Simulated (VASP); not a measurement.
# CdO (Pm-3m) in VASP: notebook

The runs below take CdO through relaxation of cell and atoms, with PBE.

Everything below comes from runs of VASP 6.6.1. Logs are shortened: lines on timing, memory, paths and dates and some standing lists are left out, and cuts for length are marked.

**1. Starting point**

The structure is cubic, space group Pm-3m (No. 221). Conventional cell: a = 2.939 Å, b = 2.939 Å, c = 2.939 Å, α = 90.00°, β = 90.00°, γ = 90.00°. Around Cd (site symmetry m-3m) lie 8 O at 2.55 Å. O (site symmetry m-3m) has 8 Cd at 2.55 Å as nearest neighbours.

The cell was built by a generator and needn't be a form met in nature.

**2. Relaxation of cell and atoms, PBE, target pressure 0.0001 GPa, at which the enthalpy is minimised**

File INCAR:

```
PREC = Accurate
ENCUT = 520
EDIFF = 1E-7
ISMEAR = 0
SIGMA = 0.1
LREAL = False
LASPH = True
NELM = 60
ALGO = Fast
ISIF = 3
LWAVE = False
LCHARG = False
GGA = PE
IBRION = 2
NSW = 80
EDIFFG = -0.002
PSTRESS = 0.001
```

File KPOINTS:

```
Automatic mesh
0
Gamma
  20 20 20
```

File POSCAR:

```
CdO                                     
1.0
    2.9392504745      0.0000000000      0.0000000000
   -0.0000000000      2.9392504745      0.0000000000
   -0.0000000000     -0.0000000000      2.9392504745
  Cd              O             
     1     1
Direct
     0.0000000000000000    0.0000000000000000    0.0000000000000000
     0.5000000000000000    0.5000000000000000    0.5000000000000000
```

Potentials or basis: VASP PAW PBE potentials, release 64 (Cd, O).

Started as:

```
> cat potpaw_PBE.64/Cd/POTCAR potpaw_PBE.64/O/POTCAR > POTCAR
> mpirun -np 1 vasp_std > vasp.out
```

OUTCAR:

```text
PREC = Accurate
   ENCUT = 520
   EDIFF = 1E-7
   ISMEAR = 0
   LREAL = False
   LASPH = True
   NELM = 60
   ISIF = 3
   GGA = PE
   IBRION = 2
   NSW = 80
   EDIFFG = -0.002
   PSTRESS = 0.001

 ion  position               nearest neighbor table
   1  0.000  0.000  0.000-   2 2.55   2 2.55   2 2.55   2 2.55   2 2.55   2 2.55   2 2.55   2 2.55

   2  0.500  0.500  0.500-   1 2.55   1 2.55   1 2.55   1 2.55   1 2.55   1 2.55   1 2.55   1 2.55

  LATTYP: Found a simple cubic cell.
 ALAT       =     2.9392504745

  Lattice vectors:

 A1 = (   2.9392504745,   0.0000000000,   0.0000000000)
 A2 = (   0.0000000000,   2.9392504745,   0.0000000000)
 A3 = (   0.0000000000,   0.0000000000,   2.9392504745)

Analysis of symmetry for initial positions (statically):
=====================================================================
 Subroutine PRICEL returns:
 Original cell was already a primitive cell.

 Routine SETGRP: Setting up the symmetry group for a
 simple cubic supercell.

 Subroutine GETGRP returns: Found 48 space group operations
 (whereof 48 operations were pure point group operations)
 out of a pool of 48 trial point group operations.

The static configuration has the point symmetry O_h .

Analysis of symmetry for dynamics (positions and initial velocities):
=====================================================================
 Subroutine PRICEL returns:
 Original cell was already a primitive cell.

 Routine SETGRP: Setting up the symmetry group for a
 simple cubic supercell.

 Subroutine GETGRP returns: Found 48 space group operations
 (whereof 48 operations were pure point group operations)
 out of a pool of 48 trial point group operations.

The dynamic configuration has the point symmetry O_h .

 Subroutine INISYM returns: Found 48 space group operations
 (whereof 48 operations are pure point group operations),
 and found     1 'primitive' translations

----------------------------------------------------------------------------------------

                                     Primitive cell

  volume of cell :      25.3928

  direct lattice vectors                    reciprocal lattice vectors
     2.939250475  0.000000000  0.000000000     0.340222791  0.000000000  0.000000000
     0.000000000  2.939250475  0.000000000     0.000000000  0.340222791  0.000000000
     0.000000000  0.000000000  2.939250475     0.000000000  0.000000000  0.340222791

  length of vectors
     2.939250475  2.939250475  2.939250475     0.340222791  0.340222791  0.340222791

  position of ions in fractional coordinates (direct lattice)
     0.000000000  0.000000000  0.000000000
     0.500000000  0.500000000  0.500000000

  ion indices of the primitive-cell ions
   primitive index   ion index
                 1           1
                 2           2

----------------------------------------------------------------------------------------

 KPOINTS: Automatic mesh

Automatic generation of k-mesh.
 Grid dimensions read from file:
 generate k-points for:   20   20   20

 Generating k-lattice:

  Cartesian coordinates                     Fractional coordinates (reciprocal lattice)
     0.017011140  0.000000000  0.000000000     0.050000000  0.000000000  0.000000000
     0.000000000  0.017011140  0.000000000     0.000000000  0.050000000  0.000000000
     0.000000000  0.000000000  0.017011140     0.000000000  0.000000000  0.050000000

  Length of vectors
     0.017011140  0.017011140  0.017011140

  Shift w.r.t. Gamma in fractional coordinates (k-lattice)
     0.000000000  0.000000000  0.000000000

 Subroutine IBZKPT returns following result:
 ===========================================

 Found    286 irreducible k-points:

 Following reciprocal coordinates:
            Coordinates               Weight
  0.000000  0.000000  0.000000      1.000000
  0.050000  0.000000  0.000000      6.000000
  0.100000  0.000000  0.000000      6.000000
  0.150000  0.000000  0.000000      6.000000
  0.200000  0.000000  0.000000      6.000000
  0.250000  0.000000  0.000000      6.000000
[... 16 lines left out ...]
  0.150000  0.100000  0.000000     24.000000
  0.200000  0.100000  0.000000     24.000000
 [... further k-points ...]
   k-points           NKPTS =    286   k-points in BZ     NKDIM =    286   number of bands    NBANDS=     13
   number of dos      NEDOS =    301   number of ions     NIONS =      2
   total plane-waves  NPLWV =  13824
   dimension x,y,z NGX =    24 NGY =   24 NGZ =   24
   dimension x,y,z NGXF=    48 NGYF=   48 NGZF=   48
   ions per type =               1   1
   NGX,Y,Z   is equivalent  to a cutoff of  13.57, 13.57, 13.57 a.u.
   NGXF,Y,Z  is equivalent  to a cutoff of  27.15, 27.15, 27.15 a.u.
 SYSTEM =  unknown system
   PREC   = accura    normal or accurate (medium, high low for compatibility)
   ISTART =      0    job   : 0-new  1-cont  2-samecut
   ICHARG =      2    charge: 1-file 2-atom 10-const
   ISPIN  =      1    spin polarized calculation?
   LNONCOLLINEAR =      F non collinear calculations
   LSORBIT =      F    spin-orbit coupling
   LASPH  =      T    aspherical Exc in radial PAW
   ENCUT  =  520.0 eV  38.22 Ry    6.18 a.u.   5.47  5.47  5.47*2*pi/ulx,y,z
   NELM   =     60;   NELMIN=  2; NELMDL= -5     # of ELM steps
   EDIFF  = 0.1E-06   stopping-criterion for ELM
   LREAL  =      F    real-space projection
   EDIFFG = -.2E-02   stopping-criterion for IOM
   NSW    =     80    number of steps for IOM
   IBRION =      2    ionic relax: 0-MD 1-quasi-New 2-CG
   NFREE  =      1    steps in history (QN), initial steepest desc. (CG)
   ISIF   =      3    stress and relaxation
   ISYM   =      2    0-nonsym 1-usesym 2-fastsym
   POTIM  = 0.5000    time-step for ionic-motion
   TEBEG  =    0.0;   TEEND  =   0.0 temperature during run
   PSTRESS=    0.0 pullay stress
   NELECT =      18.0000    total number of electrons
   NUPDOWN=      -1.0000    fix difference up-down
   EMIN   =  10.00;   EMAX   =-10.00  energy-range for DOS
   EFERMI =   0.00;   METHOD = LEGACY
   ISMEAR =     0;   SIGMA  =   0.10  broadening in eV -4-tet -1-fermi 0-gaus
   EFERMI_NEDOS =   21; number of points for ismear=-14 and -15
   IALGO  =     68    algorithm
   IMIX   =      4    mixing-type and parameters
     AMIX     =   0.40;   BMIX     =  1.00
     AMIX_MAG =   1.60;   BMIX_MAG =  1.00
  volume/ion in A,a.u.               =      12.70        85.68
  Fermi-wavevector in a.u.,A,eV,Ry     =   1.459696  2.758425 28.990100  2.130712
  Thomas-Fermi vector in A             =   2.576233
   LORBIT       =      0    0 simple, 1 ext, 2 COOP (PROOUT), +10 PAW based schemes
   GGA     = PE    functional components
   LHFCALC =     F    Hartree Fock is set to
   AEXX    =    0.0000 exact exchange contribution
   IVDW    =     0    specifies the selected vdW correction
   LEPSILON=     F    determine dielectric tensor
   LRPA    =     F    only Hartree local field effects (RPA)
 conjugate gradient relaxation of ions
 non-spin polarized calculation
 RMM-DIIS sequential band-by-band and
 Gauss-broadening in eV      SIGMA  =   0.10
  energy-cutoff  :      520.00
  volume of cell :       25.39
 maximum number of plane-waves:       711
 NGX is ok and might be reduce to    24
   NGX = 11   NGY = 11   NGZ = 11

--------------------------------------- Ionic step        1  -------------------------------------------

 number of electron      17.9999993 magnetization

 Free energy of the ion-electron system (eV)
  ---------------------------------------------------
  ext. energy  EPLUGINS =         0.00000000
  ---------------------------------------------------
  free energy    TOTEN  =        -6.93928040 eV

  energy without entropy =       -6.93812329  energy(sigma->0) =       -6.93870184

------------------------ aborting loop because EDIFF is reached ----------------------------------------

  FORCE on cell =-STRESS in cart. coord.  units (eV):
  Direction    XX          YY          ZZ          XY          YZ          ZX
  --------------------------------------------------------------------------------------
  -------------------------------------------------------------------------------------
  Total        0.0383375      0.0383375      0.0383375     -0.0000000      0.0000000     -0.0000000
  in kB        2.4189345      2.4189345      2.4189345     -0.0000000      0.0000000     -0.0000000
  external PRESSURE =       2.4179345 kB  Pullay stress =       0.0010000 kB
[... 61 lines left out ...]
  enthalpy is  TOTEN    =        -6.9392915655 eV   P V=        0.0000158929

--------------------------------------- Ionic step        3  -------------------------------------------

 number of electron      17.9999993 magnetization

 Free energy of the ion-electron system (eV)
  ---------------------------------------------------
  ext. energy  EPLUGINS =         0.00000000
  ---------------------------------------------------
  free energy    TOTEN  =        -6.93931581 eV

  energy without entropy =       -6.93814971  energy(sigma->0) =       -6.93873276

 E-fermi :   2.3356     XC(G=0): -11.9560

 val. band max:        2.3013919391   @ k =   0.5000   0.0000   0.0000
 cond. band min:       2.4264318653   @ k =   0.1000   0.0500   0.0000
 fundamental gap:      0.1250399263
 Fermi energy:         2.3356018034

 k-point     1 :       0.0000    0.0000    0.0000
  band No.  band energies     occupation
      1     -14.8139      2.00000
      2      -5.8832      2.00000
      3      -5.8832      2.00000
      4      -4.3709      2.00000
      5      -4.3709      2.00000
      6      -4.3709      2.00000
      7       0.6833      2.00000
      8       1.3029      2.00000
      9       1.3029      2.00000
     10       1.3029      2.00000
     11      16.3391      0.00000
     12      16.3391      0.00000
     13      18.0267      0.00000
[... 353 lines left out ...]
 k-point    24 :       0.2000    0.1000    0.0000
  band No.  band energies     occupation
      1     -14.5259      2.00000
      2      -5.7883      2.00000
      3      -5.6142      2.00000
      4      -4.6660      2.00000
      5      -4.6069      2.00000
      6      -4.4067      2.00000
      7      -1.1492      2.00000
      8       1.1436      2.00000
      9       1.7129      2.00000
     10       3.8532      0.00000
     11      13.0853      0.00000
     12      15.3253      0.00000
     13      17.7926      0.00000

 [... further k-points ...]

------------------------ aborting loop because EDIFF is reached ----------------------------------------

  FORCE on cell =-STRESS in cart. coord.  units (eV):
  Direction    XX          YY          ZZ          XY          YZ          ZX
  --------------------------------------------------------------------------------------
  -------------------------------------------------------------------------------------
  Total        0.0011426      0.0011426      0.0011426     -0.0000000     -0.0000000     -0.0000000
  in kB        0.0719570      0.0719570      0.0719570     -0.0000000     -0.0000000     -0.0000000
  external PRESSURE =       0.0709570 kB  Pullay stress =       0.0010000 kB
[... 17 lines left out ...]
  FREE ENERGIE OF THE ION-ELECTRON SYSTEM (eV)
  ---------------------------------------------------
  free  energy   TOTEN  =        -6.9393158130 eV

  energy  without entropy=       -6.9381497138  energy(sigma->0) =       -6.93873276

  enthalpy is  TOTEN    =        -6.9392999346 eV   P V=        0.0000158784

 reached required accuracy - stopping structural energy minimisation
```

It took 2.3 min on 1 thread of Intel Xeon Platinum 8259CL at 2.50GHz (Skylake/Cascade Lake), shared host; peak memory 0.22 GiB.

What came out:

```yaml
Free_energy: -6.9393 eV
Relaxed_volume: 12.72 Å³/atom
Relaxed_cell: a = 2.941 Å, b = 2.941 Å, c = 2.941 Å, α = 90.00°, β = 90.00°, γ = 90.00°
Space_group_after_relaxing_to_0.05_Å: Pm-3m (No. 221)
Energy_change_on_relaxing_the_enthalpy_is_what_falls: -0.0 meV/atom
Ionic_steps: 3
Pressure_after_relaxing: 0.0 GPa
Band_gap_on_the_k_mesh: none (metal or under the smearing width)
```

Final structure:
```
CELL_PARAMETERS angstrom
2.94107 0.00000 0.00000
0.00000 2.94107 0.00000
0.00000 0.00000 2.94107
ATOMIC_POSITIONS crystal
Cd 0.00000 0.00000 0.00000
O 0.50000 0.50000 0.50000
```

Levels at points of the mesh, in eV from the Fermi level:
| k point | band 6 | band 7 | band 8 | band 9 | band 10 | band 11 | band 12 | band 13 |
| --- | --- | --- | --- | --- | --- | --- | --- | --- |
| (0.00, 0.00, 0.00) | -6.71 | -1.65 | -1.03 | -1.03 | -1.03 | 14.00 | 14.00 | 15.69 |
| (0.50, 0.00, 0.00) | -6.66 | -4.36 | -0.03 | -0.03 | 4.17 | 5.35 | 14.56 | 14.65 |
| (0.50, 0.50, 0.00) | -6.34 | -3.69 | -3.69 | -0.33 | 3.10 | 8.67 | 8.67 | 14.26 |
| (0.50, 0.50, 0.50) | -6.31 | -0.92 | -0.92 | -0.92 | 5.61 | 5.61 | 5.61 | 9.03 |

Caveat: the cell is relaxed towards a set pressure, so the enthalpy falls and the energy may rise.

**3. Relaxation of cell and atoms, PBE, target pressure 150 GPa, at which the enthalpy is minimised**

This run uses another cell than the first one, of 8.87 Å³/atom, 0.699 times its volume.

INCAR: that of step 2 with these lines changed.

```diff
@@ -16,2 +16,2 @@
 EDIFFG = -0.002
-PSTRESS = 0.001
+PSTRESS = 1500
```

KPOINTS is that of step 2.

File POSCAR:

```
CdO                                     
1.0
    2.6079940540      0.0000000000      0.0000000000
    0.0000000000      2.6079940540      0.0000000000
   -0.0000000000      0.0000000000      2.6079940540
  Cd              O             
     1     1
Direct
     0.0000000000000000    0.0000000000000000    0.0000000000000000
     0.5000000000000000    0.5000000000000000    0.5000000000000000
```

Potentials or basis: VASP PAW PBE potentials, release 64 (Cd, O).

Started as:

```
> cat potpaw_PBE.64/Cd/POTCAR potpaw_PBE.64/O/POTCAR > POTCAR
> mpirun -np 1 vasp_std > vasp.out
```

Wall time 3.9 min (1 thread of Intel Xeon Platinum 8259CL at 2.50GHz (Skylake/Cascade Lake), shared host); peak memory 0.19 GiB.

Results (log left out):

- Free energy: -4.2300 eV
- Relaxed volume: 8.38 Å³/atom
- Relaxed cell: a = 2.559 Å, b = 2.559 Å, c = 2.559 Å, α = 90.00°, β = 90.00°, γ = 90.00°
- Space group after relaxing (to 0.05 Å): Pm-3m (No. 221)
- Energy change on relaxing (the enthalpy is what falls): +401.0 meV/atom
- Ionic steps: 5
- Pressure after relaxing: 150.0 GPa
- Band gap on the k mesh: 0.38 eV, indirect (least direct gap 2.80 eV)

Step by step:
```tsv
step	energy change (eV)	largest force (eV/Å)	pressure (GPa)	volume (Å³)
1	0.0000	0.0000	112.50	17.74
2	7.3768	0.0000	459.67	12.92
3	0.7022	0.0000	145.39	16.86
4	0.7771	0.0000	148.85	16.78
5	0.8020	0.0000	150.01	16.75
```

Final structure:
```
Cd O
1.0
     2.55878    0.00000    0.00000
     0.00000    2.55878    0.00000
     0.00000    0.00000    2.55878
Cd O
1 1
Cartesian
  0.0000 0.0000 0.0000
  1.2794 1.2794 1.2794
```

Levels at points of the mesh, in eV from the valence-band top:
```tsv
k point	band 6	band 7	band 8	band 9	band 10	band 11	band 12	band 13
(0.00, 0.00, 0.00)	-6.89	-2.42	-2.42	-2.42	0.38	16.69	16.69	21.59
(0.50, 0.00, 0.00)	-6.76	-4.76	0.00	0.00	6.34	8.92	14.92	18.03
(0.50, 0.50, 0.00)	-6.68	-6.68	-5.98	-1.29	5.46	11.98	11.98	18.19
(0.50, 0.50, 0.50)	-5.91	-0.59	-0.59	-0.59	6.32	6.32	6.32	15.64
```

Caveat: the cell is relaxed towards a set pressure, so the enthalpy falls and the energy may rise.

**4. Relaxation of cell and atoms, PBE, target pressure 150 GPa, at which the enthalpy is minimised**

This run uses another cell than the first one, of 8.38 Å³/atom, 0.660 times its volume.

INCAR is that of step 3.

KPOINTS is that of step 3.

File POSCAR:

```
CdO                                     
1.0
    2.5587849183     -0.0000000000      0.0000000000
    0.0000000000      2.5587849183      0.0000000000
   -0.0000000000     -0.0000000000      2.5587849183
  Cd              O             
     1     1
Direct
     0.0000000000000000    0.0000000000000000    0.0000000000000000
     0.5000000000000000    0.5000000000000000    0.5000000000000000
```

Started as:

```
> cat potpaw_PBE.64/Cd/POTCAR potpaw_PBE.64/O/POTCAR > POTCAR
> mpirun -np 1 vasp_std > vasp.out
```

It took 78 s on 1 thread of Intel Xeon Platinum 8259CL at 2.50GHz (Skylake/Cascade Lake), shared host; peak memory 0.18 GiB.

It converged, with:

```
Free energy                                            : -4.2295 eV
Energy change on relaxing (the enthalpy is what falls) : -0.6 meV/atom
Ionic steps                                            : 3
Pressure after relaxing                                : 150.0 GPa
Band gap on the k mesh                                 : 0.38 eV, indirect (least direct gap 2.80 eV)
```

The path:
| step | energy change (eV) | largest force (eV/Å) | pressure (GPa) | volume (Å³) |
| --- | --- | --- | --- | --- |
| 1 | 0.0000 | 0.0000 | 150.07 | 16.75 |
| 2 | -0.0081 | 0.0000 | 149.70 | 16.76 |
| 3 | -0.0012 | 0.0000 | 150.01 | 16.75 |

Final structure:
```xyz
2
Lattice="2.5589 0.0000 0.0000 0.0000 2.5589 0.0000 0.0000 0.0000 2.5589" Properties=species:S:1:pos:R:3 pbc="T T T"
Cd    0.0000    0.0000    0.0000
O     1.2794    1.2794    1.2794
```

Levels at points of the mesh, in eV from the valence-band top:
```csv
k point,band 6,band 7,band 8,band 9,band 10,band 11,band 12,band 13
"(0.00, 0.00, 0.00)",-6.88,-2.42,-2.42,-2.42,0.38,16.69,16.69,21.59
"(0.50, 0.00, 0.00)",-6.76,-4.76,0.00,0.00,6.34,8.92,14.92,18.03
"(0.50, 0.50, 0.00)",-6.68,-6.68,-5.98,-1.29,5.46,11.98,11.98,18.19
"(0.50, 0.50, 0.50)",-5.91,-0.59,-0.59,-0.59,6.32,6.32,6.32,15.64
```

Caveat: the cell is relaxed towards a set pressure, so the enthalpy falls and the energy may rise. A k mesh can miss the band edges.
